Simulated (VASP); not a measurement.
# InSe: options of its dispersion term

InSe, P6_3/mmc (no. 194), 8 atoms in the cell. PBE with TS; PAW potentials In_d, Se (PBE set). VASP 6.6.1.

Wanted: energy within 2 meV/atom; pressure within 0.1 GPa.

POSCAR:
```
InSe
1.0
    4.0500000000      0.0000000000      0.0000000000
   -2.0250000000      3.5074028853      0.0000000000
    0.0000000000      0.0000000000     16.9300000000
In Se
4 4
Direct
    0.6666666667      0.3333333333      0.8430000000
    0.3333333333      0.6666666667      0.3430000000
    0.6666666667      0.3333333333      0.6570000000
    0.3333333333      0.6666666667      0.1570000000
    0.6666666667      0.3333333333      0.3980000000
    0.3333333333      0.6666666667      0.8980000000
    0.6666666667      0.3333333333      0.1020000000
    0.3333333333      0.6666666667      0.6020000000
```

## Inputs of the Tkatchenko-Scheffler term

| Inputs of the Tkatchenko-Scheffler term | Energy less reference (meV/atom) | Pressure (GPa) | SCF iterations | Time (s) |
|---|---|---|---|---|
| default | 0.0 | 6.53 | 18 | 402 |
| VDW_RADIUS = 15 | 4.3 | 6.58 | 18 | 413 |
| VDW_RADIUS = 100 | -0.1 | 6.53 | 18 | 383 |
| VDW_SR = 0.9 | -42.5 | 5.96 | 18 | 347 |
| VDW_D = 15.0 | -3.5 | 6.27 | 18 | 330 |

Chosen: default; no other choice that stays within half of the tolerance saves 30 % of the time.

## The input

INCAR:
```
SYSTEM = InSe
  ALGO = Normal
  EDIFF = 1E-7
  ENCUT = 520
  ISIF = 2
  ISMEAR = 0
  IVDW = 2
  LASPH = .TRUE.
  LCHARG = .FALSE.
  LREAL = .FALSE.
  LWAVE = .FALSE.
  NELM = 100
  PREC = Accurate
  SIGMA = 0.02
```

KPOINTS:
```
k-points
0
Gamma
  6 6 2
```

Commands:
```
cat potpaw_PBE.64/In_d/POTCAR potpaw_PBE.64/Se/POTCAR > POTCAR
mpirun -np 1 vasp_std > vasp.out
```

Limits: the k mesh, the cutoff and the smearing weren't tested, and some of these options change the model, not its accuracy.

The chosen input took VASP 6.6.1 402 s on 1 core (Intel Xeon Platinum 8175M @ 2.50GHz (Skylake/Cascade Lake)), a shared host.
